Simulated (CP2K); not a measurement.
# PBE/DZVP on ZnS: a test of settings

Aim: start from a run with usual settings and see what each changed setting does to the results.

Computed with CP2K 2026.2 (PBE/DZVP, atoms fixed, no spin polarisation, unless a step's input says otherwise).

2 further runs of the same task are left out: 2 that didn't finish.

**1. The system as given**

The structure is hexagonal, space group P6_3/mmc (No. 194). The conventional cell has a = 3.590 Å, b = 3.590 Å, c = 5.880 Å, α = 90.00°, β = 90.00°, γ = 120.00°. Zn (site symmetry -3m) is surrounded by 6 S at 2.54 Å. S (site symmetry -6m2) is surrounded by 6 Zn at 2.54 Å.

Structure file:

```xyz
4
Lattice="3.5896 0.0000 0.0000 -1.7948 3.1087 0.0000 0.0000 0.0000 5.8800" Properties=species:S:1:pos:R:3 pbc="T T T"
Zn    0.0000    0.0000    0.0000
Zn    0.0000    0.0000    2.9400
S     0.0000    2.0725    1.4700
S     1.7948    1.0362    4.4100
```

The structure type (NiAs) is imposed and need not be the compound's stable one.

**2. The reference run**

A small atomic basis brings errors of its own in gap and pressure, and the grid adds noise to the pressure.

run.inp reads:

```
&GLOBAL
 PROJECT run
 RUN_TYPE ENERGY_FORCE
 PRINT_LEVEL LOW
&END GLOBAL
&FORCE_EVAL
 METHOD QS
 STRESS_TENSOR ANALYTICAL
 &DFT
  BASIS_SET_FILE_NAME BASIS_MOLOPT
  POTENTIAL_FILE_NAME GTH_POTENTIALS
  &QS
   EXTRAPOLATION USE_GUESS
  &END QS
  &MGRID
   CUTOFF 500
   REL_CUTOFF 50
  &END MGRID
  &XC
   &XC_FUNCTIONAL PBE
   &END XC_FUNCTIONAL
  &END XC
  &KPOINTS
   SCHEME MONKHORST-PACK 5 5 3
   SYMMETRY F
   FULL_GRID F
  &END KPOINTS
  &SCF
   ADDED_MOS 10
   EPS_SCF 1e-6
   MAX_SCF 80
   &DIAGONALIZATION
   &END DIAGONALIZATION
   &MIXING
    METHOD BROYDEN_MIXING
    ALPHA 0.3
   &END MIXING
   &SMEAR
    METHOD FERMI_DIRAC
    ELECTRONIC_TEMPERATURE [K] 232
   &END SMEAR
   &PRINT
    &ITERATION_INFO
    &END ITERATION_INFO
   &END PRINT
  &END SCF
  &PRINT
   &BAND_STRUCTURE
    FILE_NAME bands.bs
    ADDED_MOS 6
    &KPOINT_SET
     UNITS B_VECTOR
     SPECIAL_POINT 0.00000000 0.00000000 0.00000000
     NPOINTS 0
    &END KPOINT_SET
    &KPOINT_SET
     UNITS B_VECTOR
     SPECIAL_POINT 0.50000000 0.00000000 0.00000000
     NPOINTS 0
    &END KPOINT_SET
    &KPOINT_SET
     UNITS B_VECTOR
     SPECIAL_POINT 0.33333333 0.33333333 0.00000000
     NPOINTS 0
    &END KPOINT_SET
    &KPOINT_SET
     UNITS B_VECTOR
     SPECIAL_POINT 0.00000000 0.00000000 0.50000000
     NPOINTS 0
    &END KPOINT_SET
    &KPOINT_SET
     UNITS B_VECTOR
     SPECIAL_POINT 0.50000000 0.00000000 0.50000000
     NPOINTS 0
    &END KPOINT_SET
    &KPOINT_SET
     UNITS B_VECTOR
     SPECIAL_POINT 0.33333333 0.33333333 0.50000000
     NPOINTS 0
    &END KPOINT_SET
    &KPOINT_SET
     UNITS B_VECTOR
     SPECIAL_POINT 0.00000000 0.18489600 0.00000000
     NPOINTS 0
    &END KPOINT_SET
   &END BAND_STRUCTURE
  &END PRINT
 &END DFT
 &SUBSYS
  &CELL
   A 3.58959048 0.00000000 0.00000000
   B -1.79479524 3.10867655 0.00000000
   C 0.00000000 0.00000000 5.87999732
  &END CELL
  &COORD
   SCALED
   Zn 0.00000000 -0.00000000 -0.00000000
   Zn -0.00000000 -0.00000000 0.50000000
   S 0.33333333 0.66666667 0.25000000
   S 0.66666667 0.33333333 0.75000000
  &END COORD
  &KIND Zn
   BASIS_SET DZVP-MOLOPT-SR-GTH
   POTENTIAL GTH-PBE
  &END KIND
  &KIND S
   BASIS_SET DZVP-MOLOPT-SR-GTH
   POTENTIAL GTH-PBE
  &END KIND
 &END SUBSYS
 &PRINT
  &STRESS_TENSOR
  &END STRESS_TENSOR
  &FORCES
  &END FORCES
 &END PRINT
&END FORCE_EVAL
```

Command:

```sh
$ cp2k.psmp -i run.inp
```

The log of the run (excerpt; [...] marks lines left out):

```text
[...]
 CP2K| version string:                                       CP2K version 2026.2
[...]
                             - Atoms:                                          4
[...]
                             - Spherical basis functions:                     76
[...]
 Number of electrons:                                                         36
[...]
     1 NoMix/Diag. 0.30E+00    0.9     1.69880920      -141.8196719369 -1.42E+02
[...]
     9 Broy./Diag. 0.30E+00    1.4     0.00000067      -141.5454012149 -9.38E-05
  *** SCF run converged in     9 steps ***
[...]
  Overlap energy of the core charge distribution:               0.00000000006657
  Self energy of the core charge distribution:               -207.65969545707333
  Core Hamiltonian energy:                                     61.94587901962159
  Hartree energy:                                              26.79560895813585
  Exchange-correlation energy:                                -22.62719373565345
  Electronic entropic energy:                                  -0.00000000000021
  Fermi energy:                                                 0.21421974996825
  Total energy:                                              -141.54540121490297
  Total energy (extrapolated to T->0):                       -141.54540121490285
[...]
 ENERGY| Total FORCE_EVAL ( QS ) energy [hartree]           -141.545402836440587
 FORCES| Atomic forces [hartree/bohr]
 FORCES|   Atom     x               y               z               |f|
 FORCES|      1  1.62316923E-14 -8.38910342E-09  1.63091540E-08   1.83402715E-08
 FORCES|      2  1.62050763E-14 -8.38891676E-09 -1.63088266E-08   1.83398950E-08
 FORCES|      3  6.81984778E-08 -1.27346169E-08 -1.79934599E-08   7.16726408E-08
 FORCES|      4 -6.81985123E-08  2.95106602E-08  1.79929940E-08   7.64569420E-08
 FORCES| Sum    -2.09212610E-15 -1.97684382E-12 -1.38581379E-13
 FORCES| Total atomic force                                       1.98169641E-12
 STRESS| Analytical stress tensor [bar]
 STRESS|                        x                   y                   z
 STRESS|      x        2.77688461719E+04  -2.49336435394E+00   1.68124942757E-07
 STRESS|      y       -2.49336435394E+00   2.77659000491E+04  -2.40753227412E-02
 STRESS|      z        1.68124942757E-07  -2.40753227412E-02   2.39529551056E+04
 STRESS| 1/3 Trace                                             2.64959004422E+04
 STRESS| Determinant                                           1.84683751418E+13
[...]
```

Wall time 17 s (2 threads of Intel Xeon Platinum 8488C (Sapphire Rapids), shared host); peak memory 0.4 GiB.

Gap 0.37 eV; pressure 2.6 GPa.

**3. Change: XC_FUNCTIONAL = BP**

run.inp, as its differences from that of step 2:

```diff
@@ -19,3 +19,3 @@
   &XC
-   &XC_FUNCTIONAL PBE
+   &XC_FUNCTIONAL BP
    &END XC_FUNCTIONAL
```

Command:

```sh
$ cp2k.psmp -i run.inp
```

The log of the run (excerpt; [...] marks lines left out):

```text
[...]
 CP2K| version string:                                       CP2K version 2026.2
[...]
                             - Atoms:                                          4
[...]
                             - Spherical basis functions:                     76
[...]
 Number of electrons:                                                         36
[...]
     1 NoMix/Diag. 0.30E+00    0.9     1.68209274      -142.0025662454 -1.42E+02
[...]
     9 Broy./Diag. 0.30E+00    1.3     0.00000084      -141.7251570396 -1.27E-04
  *** SCF run converged in     9 steps ***
[...]
  Overlap energy of the core charge distribution:               0.00000000006657
  Self energy of the core charge distribution:               -207.65969545707333
  Core Hamiltonian energy:                                     61.97246412795764
  Hartree energy:                                              26.77336969331472
  Exchange-correlation energy:                                -22.81129540391027
  Electronic entropic energy:                                  -0.00000000000012
  Fermi energy:                                                 0.21169524092019
  Total energy:                                              -141.72515703964478
  Total energy (extrapolated to T->0):                       -141.72515703964473
[...]
 ENERGY| Total FORCE_EVAL ( QS ) energy [hartree]           -141.725156037374319
 FORCES| Atomic forces [hartree/bohr]
 FORCES|   Atom     x               y               z               |f|
 FORCES|      1 -1.99352376E-14 -8.55263105E-09  1.67530926E-08   1.88099338E-08
 FORCES|      2 -1.72721628E-14 -8.56498617E-09 -1.68132689E-08   1.88691547E-08
 FORCES|      3  7.78087369E-08 -1.78721406E-08  6.36460715E-08   1.02100124E-07
 FORCES|      4 -7.78086957E-08  3.49910960E-08 -6.36464123E-08   1.06439822E-07
 FORCES| Sum     4.00137683E-15  1.33825944E-12 -6.05171729E-11
 FORCES| Total atomic force                                       6.05319682E-11
[...]
```

Run time: 17 s. Hardware: 2 threads of Intel Xeon Platinum 8488C (Sapphire Rapids), shared host; peak memory 0.4 GiB.

Totals of another method or basis aren't compared here.

**4. Change: KPOINTS = 3x3x3**

run.inp, as its differences from that of step 3:

```diff
@@ -19,3 +19,3 @@
   &XC
-   &XC_FUNCTIONAL BP
+   &XC_FUNCTIONAL PBE
    &END XC_FUNCTIONAL
@@ -23,3 +23,3 @@
   &KPOINTS
-   SCHEME MONKHORST-PACK 5 5 3
+   SCHEME MONKHORST-PACK 3 3 3
    SYMMETRY F
```

Command:

```sh
$ cp2k.psmp -i run.inp
```

The log of the run (excerpt; [...] marks lines left out):

```text
[...]
 CP2K| version string:                                       CP2K version 2026.2
[...]
                             - Atoms:                                          4
[...]
                             - Spherical basis functions:                     76
[...]
 Number of electrons:                                                         36
[...]
     1 NoMix/Diag. 0.30E+00    0.7     2.00776048      -141.8196719369 -1.42E+02
[...]
    11 Broy./Diag. 0.30E+00    1.1     0.00000035      -141.5307864486 -1.27E-06
  *** SCF run converged in    11 steps ***
[...]
  Overlap energy of the core charge distribution:               0.00000000006657
  Self energy of the core charge distribution:               -207.65969545707333
  Core Hamiltonian energy:                                     62.00185099292259
  Hartree energy:                                              26.76691742310649
  Exchange-correlation energy:                                -22.63985881637729
  Electronic entropic energy:                                  -0.00000059122834
  Fermi energy:                                                 0.20429714908390
  Total energy:                                              -141.53078644861853
  Total energy (extrapolated to T->0):                       -141.53078615300436
[...]
 ENERGY| Total FORCE_EVAL ( QS ) energy [hartree]           -141.530785863778277
 FORCES| Atomic forces [hartree/bohr]
 FORCES|   Atom     x               y               z               |f|
 FORCES|      1  1.64900384E-14 -6.72164056E-09  1.37690971E-08   1.53221567E-08
 FORCES|      2  2.11416704E-14 -6.72172134E-09 -1.37692234E-08   1.53223056E-08
 FORCES|      3  7.01118095E-08 -2.72018635E-08 -6.25068226E-08   9.77891103E-08
 FORCES|      4 -7.01118505E-08  4.06428033E-08  6.25068705E-08   1.02345581E-07
 FORCES| Sum    -3.36659988E-15 -2.42212223E-12 -7.84491526E-14
 FORCES| Total atomic force                                       2.42339466E-12
[...]
```

Run time: 17 s. Hardware: 2 threads of Intel Xeon Platinum 8488C (Sapphire Rapids), shared host; peak memory 0.39 GiB.

Against the reference run the gap moves by -0.08 eV and the energy by +99.4 meV/atom.

**5. Change: CUTOFF = 120**

run.inp, as its differences from that of step 4:

```diff
@@ -15,3 +15,3 @@
   &MGRID
-   CUTOFF 500
+   CUTOFF 120
    REL_CUTOFF 50
@@ -23,3 +23,3 @@
   &KPOINTS
-   SCHEME MONKHORST-PACK 3 3 3
+   SCHEME MONKHORST-PACK 5 5 3
    SYMMETRY F
```

Command:

```sh
$ cp2k.psmp -i run.inp
```

The log of the run (excerpt; [...] marks lines left out):

```text
[...]
 CP2K| version string:                                       CP2K version 2026.2
[...]
                             - Atoms:                                          4
[...]
                             - Spherical basis functions:                     76
[...]
 Number of electrons:                                                         36
[...]
     1 NoMix/Diag. 0.30E+00    0.8     1.69872334      -141.8818325561 -1.42E+02
[...]
     9 Broy./Diag. 0.30E+00    1.2     0.00000094      -141.6083117010 -1.20E-04
  *** SCF run converged in     9 steps ***
[...]
  Overlap energy of the core charge distribution:               0.00000000006657
  Self energy of the core charge distribution:               -207.65969545707333
  Core Hamiltonian energy:                                     61.93027069727977
  Hartree energy:                                              26.77315151334967
  Exchange-correlation energy:                                -22.65203845463476
  Electronic entropic energy:                                  -0.00000000000010
  Fermi energy:                                                 0.21315715868374
  Total energy:                                              -141.60831170101221
  Total energy (extrapolated to T->0):                       -141.60831170101216
[...]
 ENERGY| Total FORCE_EVAL ( QS ) energy [hartree]           -141.608316147292044
 FORCES| Atomic forces [hartree/bohr]
 FORCES|   Atom     x               y               z               |f|
 FORCES|      1  1.05731880E-10 -8.28548421E-09  1.59785597E-08   1.79993000E-08
 FORCES|      2  1.05736119E-10 -8.28530174E-09 -1.59781650E-08   1.79988655E-08
 FORCES|      3 -1.10111913E-03  6.35757874E-04  1.87953431E-09   1.27147607E-03
 FORCES|      4  1.10111790E-03 -6.35740389E-04 -1.87986869E-09   1.27146627E-03
 FORCES| Sum    -1.01522750E-09  9.13684037E-10  6.03952497E-14
 FORCES| Total atomic force                                       1.36583505E-09
[...]
```

It took 16 s on 2 threads of Intel Xeon Platinum 8488C (Sapphire Rapids), shared host; peak memory 0.29 GiB.

Against the reference run the gap moves by 0.00 eV and the energy by -428.0 meV/atom.

**6. Change: ALPHA = 0.6**

run.inp, as its differences from that of step 5:

```diff
@@ -15,3 +15,3 @@
   &MGRID
-   CUTOFF 120
+   CUTOFF 500
    REL_CUTOFF 50
@@ -35,3 +35,3 @@
     METHOD BROYDEN_MIXING
-    ALPHA 0.3
+    ALPHA 0.6
    &END MIXING
```

Command:

```sh
$ cp2k.psmp -i run.inp
```

The log of the run (excerpt; [...] marks lines left out):

```text
[...]
 CP2K| version string:                                       CP2K version 2026.2
[...]
                             - Atoms:                                          4
[...]
                             - Spherical basis functions:                     76
[...]
 Number of electrons:                                                         36
[...]
     1 NoMix/Diag. 0.60E+00    0.9     1.69880920      -141.8196719369 -1.42E+02
[...]
     8 Broy./Diag. 0.60E+00    1.4     0.00000070      -141.5454026133 -4.14E-05
  *** SCF run converged in     8 steps ***
[...]
  Overlap energy of the core charge distribution:               0.00000000006657
  Self energy of the core charge distribution:               -207.65969545707333
  Core Hamiltonian energy:                                     61.94587588431679
  Hartree energy:                                              26.79561201787400
  Exchange-correlation energy:                                -22.62719505851589
  Electronic entropic energy:                                  -0.00000000000021
  Fermi energy:                                                 0.21421992487580
  Total energy:                                              -141.54540261333207
  Total energy (extrapolated to T->0):                       -141.54540261333196
[...]
 ENERGY| Total FORCE_EVAL ( QS ) energy [hartree]           -141.545402836442662
 FORCES| Atomic forces [hartree/bohr]
 FORCES|   Atom     x               y               z               |f|
 FORCES|      1  2.19201605E-14 -8.38906859E-09  1.63087924E-08   1.83399341E-08
 FORCES|      2  1.63549214E-14 -8.38887966E-09 -1.63084655E-08   1.83395569E-08
 FORCES|      3  6.81977699E-08 -1.27346267E-08 -1.80677211E-08   7.16906485E-08
 FORCES|      4 -6.81978082E-08  2.95106011E-08  1.80672535E-08   7.64738012E-08
 FORCES| Sum    -6.40312307E-17 -1.97382642E-12 -1.40614062E-13
 FORCES| Total atomic force                                       1.97882871E-12
[...]
```

It took 16 s on 2 threads of Intel Xeon Platinum 8488C (Sapphire Rapids), shared host; peak memory 0.39 GiB.

Against the reference run the gap moves by 0.00 eV and the energy by 0.0 meV/atom.

**7. Change: KPOINTS = 2x2x2**

run.inp, as its differences from that of step 6:

```diff
@@ -23,3 +23,3 @@
   &KPOINTS
-   SCHEME MONKHORST-PACK 5 5 3
+   SCHEME MONKHORST-PACK 2 2 2
    SYMMETRY F
@@ -35,3 +35,3 @@
     METHOD BROYDEN_MIXING
-    ALPHA 0.6
+    ALPHA 0.3
    &END MIXING
```

Command:

```sh
$ cp2k.psmp -i run.inp
```

The log of the run (excerpt; [...] marks lines left out):

```text
[...]
 CP2K| version string:                                       CP2K version 2026.2
[...]
                             - Atoms:                                          4
[...]
                             - Spherical basis functions:                     76
[...]
 Number of electrons:                                                         36
[...]
     1 NoMix/Diag. 0.30E+00    0.6     2.00980585      -141.8196719369 -1.42E+02
[...]
    12 Broy./Diag. 0.30E+00    1.1     0.00000029      -141.5613560583 -5.85E-07
  *** SCF run converged in    12 steps ***
[...]
  Overlap energy of the core charge distribution:               0.00000000006657
  Self energy of the core charge distribution:               -207.65969545707333
  Core Hamiltonian energy:                                     61.91599867067586
  Hartree energy:                                              26.80688067895510
  Exchange-correlation energy:                                -22.62453995087509
  Electronic entropic energy:                                  -0.00000000000000
  Fermi energy:                                                 0.24323246440520
  Total energy:                                              -141.56135605825091
  Total energy (extrapolated to T->0):                       -141.56135605825091
[...]
 ENERGY| Total FORCE_EVAL ( QS ) energy [hartree]           -141.561355102854947
 FORCES| Atomic forces [hartree/bohr]
 FORCES|   Atom     x               y               z               |f|
 FORCES|      1  8.28094228E-09 -1.29205435E-08  1.99488970E-08   2.51688884E-08
 FORCES|      2  8.28064613E-09 -1.29202306E-08 -1.99486284E-08   2.51684174E-08
 FORCES|      3 -1.15991598E-02  6.69679939E-03  3.65626750E-08   1.33935667E-02
 FORCES|      4  1.15991432E-02 -6.69677348E-03 -3.65628944E-08   1.33935394E-02
 FORCES| Sum     5.76285547E-13  6.79805474E-11  4.92159530E-14
 FORCES| Total atomic force                                       6.79830078E-11
[...]
```

Wall time 17 s (2 threads of Intel Xeon Platinum 8488C (Sapphire Rapids), shared host); peak memory 0.38 GiB.

Against the reference run the gap moves by +0.05 eV and the energy by -108.5 meV/atom.

**8. Change: ALPHA = 1.5**

run.inp, as its differences from that of step 7:

```diff
@@ -23,3 +23,3 @@
   &KPOINTS
-   SCHEME MONKHORST-PACK 2 2 2
+   SCHEME MONKHORST-PACK 5 5 3
    SYMMETRY F
@@ -35,3 +35,3 @@
     METHOD BROYDEN_MIXING
-    ALPHA 0.3
+    ALPHA 1.5
    &END MIXING
```

Command:

```sh
$ cp2k.psmp -i run.inp
```

The log of the run (excerpt; [...] marks lines left out):

```text
[...]
 CP2K| version string:                                       CP2K version 2026.2
[...]
                             - Atoms:                                          4
[...]
                             - Spherical basis functions:                     76
[...]
 Number of electrons:                                                         36
[...]
     1 NoMix/Diag. 0.15E+01    0.9     1.69880920      -141.8196719369 -1.42E+02
[...]
    11 Broy./Diag. 0.15E+01    1.4     0.00000086      -141.5454032034  2.43E-06
  *** SCF run converged in    11 steps ***
[...]
  Overlap energy of the core charge distribution:               0.00000000006657
  Self energy of the core charge distribution:               -207.65969545707333
  Core Hamiltonian energy:                                     61.94587537404418
  Hartree energy:                                              26.79561249087849
  Exchange-correlation energy:                                -22.62719561129401
  Electronic entropic energy:                                  -0.00000000000021
  Fermi energy:                                                 0.21422000077345
  Total energy:                                              -141.54540320337830
  Total energy (extrapolated to T->0):                       -141.54540320337819
[...]
 ENERGY| Total FORCE_EVAL ( QS ) energy [hartree]           -141.545402836442719
 FORCES| Atomic forces [hartree/bohr]
 FORCES|   Atom     x               y               z               |f|
 FORCES|      1  1.68539451E-14 -8.38905513E-09  1.62220133E-08   1.82628027E-08
 FORCES|      2  2.44109948E-14 -8.38885871E-09 -1.62217161E-08   1.82624485E-08
 FORCES|      3  6.81973562E-08 -1.27344496E-08 -2.43806337E-08   7.35354398E-08
 FORCES|      4 -6.81973923E-08  2.95103870E-08  2.43802013E-08   7.82057637E-08
 FORCES| Sum     5.15814141E-15 -1.97637702E-12 -1.35209765E-13
 FORCES| Total atomic force                                       1.98100339E-12
[...]
```

Wall time 20 s (2 threads of Intel Xeon Platinum 8488C (Sapphire Rapids), shared host); peak memory 0.4 GiB.

Against the reference run the gap moves by 0.00 eV and the energy by 0.0 meV/atom.

**9. What moved**

| change | ends | gap (eV) | energy (meV/atom) | pressure (GPa) | time |
| --- | --- | --- | --- | --- | --- |
| none | converged | 0.37 | 0 | 2.6 | 17 s |
| XC_FUNCTIONAL = BP | converged | -0.06 | – | +0.9 | 17 s |
| KPOINTS = 3x3x3 | converged | -0.08 | +99.4 | +1.1 | 17 s |
| CUTOFF = 120 | converged | 0.00 | -428.0 | +10.8 | 16 s |
| ALPHA = 0.6 | converged | 0.00 | 0.0 | 0.0 | 16 s |
| KPOINTS = 2x2x2 | converged | +0.05 | -108.5 | -0.9 | 17 s |
| ALPHA = 1.5 | converged | 0.00 | 0.0 | 0.0 | 20 s |

The first row holds values, the others changes from it. Keys are the program's: temperature in eV (tblite) or K (CP2K), cutoffs in Ry, CUTOFP in Å. Among the numerical settings, CUTOFF = 120 moves the energy most (-428.0 meV/atom). The changed runs test settings; they are no properties of the crystal.
